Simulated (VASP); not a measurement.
# CaS (rocksalt), GW calculation on PBE orbitals: the unnamed code's output and VASP's

```
Ca S
1.0
     0.00000    2.84795    2.84795
     2.84795    0.00000    2.84795
     2.84795    2.84795    0.00000
Ca S
1 1
Cartesian
  0.0000 0.0000 0.0000
  2.8479 2.8479 2.8479
```

The unnamed code printed

```
SCF 1 converged in 7 iterations: F = -2723.250437 eV  dr2 = 7.34e-8
  greatest PAW one-centre occupation: 0.995 electrons in one spin orbital (limit 2), on the Ca atom at site 0 (counted from 0), in its partial waves of l = 0
NSCF: frozen V_eff on 8 k-points
G₀W₀ screening: q 1/8
G₀W₀ screening: q 2/8 (q-point 5)
G₀W₀ screening: q 3/8 (q-point 6)
G₀W₀ screening: q 4/8 (q-point 2)
G₀W₀ screening: q 5/8 (q-point 4)
G₀W₀ screening: q 6/8 (q-point 8)
G₀W₀ screening: q 7/8 (q-point 3)
G₀W₀ screening: q 8/8 (q-point 7)
G₀W₀ self-energy: k 1/6
G₀W₀ self-energy: k 2/6
G₀W₀ self-energy: k 3/6
G₀W₀ self-energy: k 4/6
G₀W₀ self-energy: k 5/6
G₀W₀ self-energy: k 6/6
NSCF: frozen V_eff on 1 k-points
SCF converged after 7 iterations
Free energy (F): -2723.250437 eV
Harris-Foulkes:  -2723.250437 eV  (|F-HF|=6.20e-8)
Internal energy: -2723.250437 eV  (E = F + TS)
E sigma→0 (E₀):  -2723.250437 eV
Fermi energy:    5.973710 eV
--- Per-component energies (eV) ---
  E_band       = -134.663292
  E_kinetic    = 386.617224
  E_local      = -824.030215  (includes V_loc(G=0)·N_el)
  E_nonlocal   = 91.663056
  E_hartree    = 270.708707
  E_xc         = -236.064326
  E_vxc        = -260.876810  (∫ρ·V_xc dr)
  E_paw        = -1458.669259  (= ΣΔE_a)
  E_vpaw       = -69.457474  (= ΣTr[D̂ρ^β])
  E_aug_tail   = -0.000004  (compensation charges beyond the density's cutoff)
  E_ewald      = -953.475620
  E_smearing   = -0.000000  (= −TS)
  E_closure    = 0.000000  (closes the sum)
  Σ components = -2723.250437   (vs F -2723.250437, Δ=0.00e0)
--- Band table (eV; the first three rows and the last of 8) ---
  k-point 0: bands = ["-33.2524", "-14.2309", "-14.2309", "-14.2309", "-5.3437", "5.9737", "5.9737", "5.9737", "10.1213", "10.1282", "10.1282", "10.1282"]
  k-point 1: bands = ["-33.2467", "-14.3150", "-14.2374", "-14.2374", "-4.9649", "4.1528", "5.3080", "5.3080", "10.2501", "10.9323", "10.9323", "12.1335"]
  k-point 2: bands = ["-33.2411", "-14.3961", "-14.2439", "-14.2439", "-4.5378", "2.8853", "4.8213", "4.8213", "11.1811", "12.0245", "12.1554", "12.1554"]
  k-point 7: bands = ["-33.2375", "-14.3157", "-14.3157", "-14.2890", "-4.6058", "4.1933", "4.1933", "4.4276", "10.7893", "10.7893", "11.9542", "12.3813"]
--- G₀W₀: contour deformation, 6 samples at zero and on the imaginary axis and 2 off it, 64 q-points, 137 empty bands' worth ---
  eigenvalues of the whole cell's RPA ε∞ on this k-mesh (on a slab, of 1 + 4πα/V) = 5.0245, 5.0245, 5.0245; static W/v taken at q = 0 is 0.199026
  bands read: the sum over 145 bands ends inside a degenerate multiplet in 4 slots, whose members it reads at an even weight; the widest, k=1: bands 145 to 146 (counted from 1) at 1/2 each
  gw.qp_kpoints: band_edges: 6 of 8 stored k-points solved, in 1 pass; an edge of the gap read off the rows below is read off those points alone
    valence top: of the k-points left out ik 4 came nearest to being solved in a further pass, in band 8 (counted from 1, as in the quasiparticle table): it holds the edge there only if its correction is more favourable than any solved in that band by at least 0.959 eV; those differ by 0.123 eV
    conduction bottom: of the k-points left out ik 4 came nearest to being solved in a further pass, in band 9 (counted from 1, as in the quasiparticle table): it holds the edge there only if its correction is more favourable than any solved in that band by at least 0.958 eV; those differ by 0.900 eV
    ik  band        ε_KS         Σx   Σc(E_QP)       V_xc       Z   E_QP_lin       E_QP  E_QP is
     0     7      5.9737   -18.1527     2.0844   -15.1641  0.7635     5.0576     5.0696  root
     0     8      5.9737   -18.1527     2.0844   -15.1641  0.7635     5.0576     5.0696  root
     0     9     10.1213    -6.6069    -4.1110   -11.0599  0.8008    10.4648    10.4633  root
     0    10     10.1282    -6.5960    -4.8378   -12.7099  0.7845    11.4330    11.4043  root
     1     7      5.3080   -17.5472     2.1538   -14.5185  0.7592     4.4208     4.4331  root
     1     8      5.3080   -17.5472     2.1538   -14.5185  0.7592     4.4208     4.4331  root
     1     9     10.2501    -6.1835    -4.5313   -11.6394  0.7896    11.1885    11.1746  root
     1    10     10.9323    -7.0241    -5.1958   -13.6529  0.7738    12.4076    12.3654  root
     2     7      4.8213   -17.3750     2.3148   -14.1702  0.7539     3.9174     3.9314  root
     2     8      4.8213   -17.3750     2.3148   -14.1702  0.7539     3.9174     3.9314  root
     2     9     11.1811    -5.1198    -3.9944    -9.4164  0.7985    11.4847    11.4834  root
     2    10     12.0245    -8.1032    -5.7946   -15.4905  0.7488    13.6869    13.6173  root
     3     7      5.4417   -17.7406     2.2015   -14.5961  0.7608     4.4848     4.4988  root
     3     8      5.4417   -17.7406     2.2015   -14.5961  0.7608     4.4848     4.4988  root
     3     9      9.0767    -5.8743    -4.3421   -11.1696  0.7960    10.0432    10.0299  root
     3    10     11.1090    -8.4426    -5.0375   -15.1433  0.7789    12.8240    12.7723  root
     6     7      5.1671   -17.8464     2.3636   -14.4852  0.7580     4.1527     4.1695  root
     6     8      5.1671   -17.8464     2.3636   -14.4852  0.7580     4.1527     4.1695  root
     6     9      8.3289    -5.6464    -4.0528   -10.4974  0.8014     9.1354     9.1272  root
     6    10     11.5564    -8.7732    -5.2924   -15.8605  0.7727    13.4178    13.3513  root
     7     7      4.1933   -17.0284     2.6005   -13.3742  0.7506     3.1168     3.1397  root
     7     8      4.4276   -17.1750     2.4752   -13.7145  0.7502     3.4234     3.4423  root
     7     9     10.7893    -7.1214    -4.9055   -13.2290  0.7750    12.0200    11.9914  root
     7    10     10.7893    -7.1214    -4.9055   -13.2290  0.7750    12.0200    11.9914  root
```

Datasets and cutoffs are each program's own. VASP's cell holds 16 valence electrons and the unnamed code's 16. Both sum 137 empty bands with a screening cutoff of 120 eV, short of the basis and mesh limit, and the G₀W₀ gap is that of the linearised levels of the first step.

What does VASP give for the same cell and level of theory?

PBE gap on the mesh 2.36 eV; G₀W₀ gap on the mesh 4.13 eV.

From OUTCAR

```
k-points           NKPTS =      8   k-points in BZ     NKDIM =     64   number of bands    NBANDS=    145

   NELECT =      16.0000    total number of electrons

   dimension x,y,z NGX =    28 NGY =   28 NGZ =   28
   dimension x,y,z NGXF=    56 NGYF=   56 NGZF=   56

  energy-cutoff  :      400.00
  volume of cell :       46.20
      direct lattice vectors                 reciprocal lattice vectors
     0.000000000  2.847945103  2.847945103    -0.175565182  0.175565182  0.175565182
     2.847945103  0.000000000  2.847945103     0.175565182 -0.175565182  0.175565182
     2.847945103  2.847945103  0.000000000     0.175565182  0.175565182 -0.175565182

 k-points in reciprocal lattice and weights: KPOINTS created by Atomic Simulation Env
   0.00000000  0.00000000  0.00000000       0.016
   0.25000000  0.00000000  0.00000000       0.125
   0.50000000  0.00000000  0.00000000       0.062
   0.25000000  0.25000000  0.00000000       0.094
   0.50000000  0.25000000  0.00000000       0.375
  -0.25000000  0.25000000  0.00000000       0.188
   0.50000000  0.50000000  0.00000000       0.047
  -0.25000000  0.50000000  0.25000000       0.094

 QP shifts <psi_nk| G(iteration)W_0 |psi_nk>: iteration 1
 for sc-GW calculations column KS-energies equals QP-energies in previous step
 and V_xc(KS)=  KS-energies - (<T + V_ion + V_H > + <T+V_H+V_ion>^1  + <V_x>^1)

 k-point   1 :       0.0000    0.0000    0.0000
  band No.  KS-energies  QP-energies   sigma(KS)   V_xc(KS)     V^pw_x(r,r')   Z            occupation Imag(sigma)

      1     -35.1197     -36.3512     -22.8028     -20.7213     -34.4397       0.5917       2.0000       0.8793
      2     -16.0909     -18.0019     -22.6132     -19.9624     -27.8891       0.7209       2.0000       0.3128
      3     -16.0909     -18.0019     -22.6132     -19.9624     -27.8891       0.7209       2.0000       0.3128
      4     -16.0909     -18.0019     -22.6132     -19.9624     -27.8891       0.7209       2.0000       0.3128
      5      -7.2082      -8.0407     -14.3622     -13.1182     -21.0611       0.6693       2.0000       1.3192
      6       4.1106       3.1834     -14.3856     -13.1660     -16.1549       0.7602       2.0000       0.1194
      7       4.1106       3.1834     -14.3856     -13.1660     -16.1549       0.7602       2.0000       0.1194
      8       4.1106       3.1834     -14.3856     -13.1660     -16.1549       0.7602       2.0000       0.1194
      9       8.2601       8.6395      -8.8654      -9.3437      -4.8942       0.7932       0.0000      -0.1347
     10       8.2663       9.6053     -10.2597     -11.9918      -5.8721       0.7730       0.0000      -0.1616
     11       8.2663       9.6053     -10.2597     -11.9918      -5.8721       0.7730       0.0000      -0.1616
     12       8.2663       9.6053     -10.2597     -11.9918      -5.8721       0.7730       0.0000      -0.1616
     13       8.8541      10.4941     -11.5628     -13.6833      -7.2840       0.7734       0.0000      -0.1518
     14       8.8541      10.4941     -11.5628     -13.6833      -7.2840       0.7734       0.0000      -0.1518
     15      14.9653      14.9596      -6.3955      -6.3884      -1.5293       0.8056       0.0000      -0.5232
     16      17.1173      18.9604     -12.1749     -14.6170      -6.2558       0.7547       0.0000      -0.7527

 ...

 QP shifts <psi_nk| G(iteration)W_0 |psi_nk>: iteration 2

 k-point   1 :       0.0000    0.0000    0.0000
  band No. old QP-enery  QP-energies   sigma(KS)   T+V_ion+V_H  V^pw_x(r,r')   Z            occupation Imag(sigma)

      1     -36.3512     -36.9624     -22.9572     -14.3984     -34.4397       0.6085       2.0000       0.8614
      2     -18.0019     -18.4792     -22.5376       3.8715     -27.8891       0.7187       2.0000       0.3143
      3     -18.0019     -18.4792     -22.5376       3.8715     -27.8891       0.7187       2.0000       0.3143
      4     -18.0019     -18.4792     -22.5376       3.8715     -27.8891       0.7187       2.0000       0.3143
      5      -8.0407      -8.3119     -14.3523       5.9100     -21.0611       0.6754       2.0000       1.3033
      6       3.1834       3.0251     -14.3005      17.2766     -16.1549       0.7636       2.0000       0.1230
      7       3.1834       3.0251     -14.3005      17.2766     -16.1549       0.7636       2.0000       0.1230
      8       3.1834       3.0251     -14.3005      17.2766     -16.1549       0.7636       2.0000       0.1230
      9       8.6395       8.7402      -8.8382      17.6038      -4.8942       0.7983       0.0000      -0.1296
     10       9.6053       9.8523     -10.3338      20.2581      -5.8721       0.7741       0.0000      -0.1646
     11       9.6053       9.8523     -10.3338      20.2581      -5.8721       0.7741       0.0000      -0.1646
     12       9.6053       9.8523     -10.3338      20.2581      -5.8721       0.7741       0.0000      -0.1646
     13      10.4941      10.7791     -11.6758      22.5375      -7.2840       0.7753       0.0000      -0.1586
     14      10.4941      10.7791     -11.6758      22.5375      -7.2840       0.7753       0.0000      -0.1586
     15      14.9596      15.0265      -6.3102      21.3537      -1.5293       0.7978       0.0000      -0.4108
     16      18.9604      19.1732     -12.4872      31.7344      -6.2558       0.7421       0.0000      -0.8793

 ...

 QP shifts <psi_nk| G(iteration)W_0 |psi_nk>: iteration 3

 k-point   1 :       0.0000    0.0000    0.0000
  band No. old QP-enery  QP-energies   sigma(KS)   T+V_ion+V_H  V^pw_x(r,r')   Z            occupation Imag(sigma)

      1     -36.9624     -37.1774     -22.9183     -14.3984     -34.4397       0.6069       2.0000       0.8735
      2     -18.4792     -18.6086     -22.5300       3.8715     -27.8891       0.7222       2.0000       0.3149
      3     -18.4792     -18.6086     -22.5300       3.8715     -27.8891       0.7222       2.0000       0.3149
      4     -18.4792     -18.6086     -22.5300       3.8715     -27.8891       0.7222       2.0000       0.3149
      5      -8.3119      -8.3830     -14.3276       5.9100     -21.0611       0.6732       2.0000       1.3144
      6       3.0251       2.9963     -14.2892      17.2766     -16.1549       0.7642       2.0000       0.1236
      7       3.0251       2.9963     -14.2892      17.2766     -16.1549       0.7642       2.0000       0.1236
      8       3.0251       2.9963     -14.2892      17.2766     -16.1549       0.7642       2.0000       0.1236
      9       8.7402       8.7615      -8.8369      17.6038      -4.8942       0.7995       0.0000      -0.1291
     10       9.8523       9.8969     -10.3481      20.2581      -5.8721       0.7732       0.0000      -0.1645
     11       9.8523       9.8969     -10.3481      20.2581      -5.8721       0.7732       0.0000      -0.1645
     12       9.8523       9.8969     -10.3481      20.2581      -5.8721       0.7732       0.0000      -0.1645
     13      10.7791      10.8296     -11.6933      22.5375      -7.2840       0.7757       0.0000      -0.1554
     14      10.7791      10.8296     -11.6933      22.5375      -7.2840       0.7757       0.0000      -0.1554
     15      15.0265      15.0459      -6.3028      21.3537      -1.5293       0.7939       0.0000      -0.3982
     16      19.1732      19.2064     -12.5165      31.7344      -6.2558       0.7432       0.0000      -0.8767

 ...
```
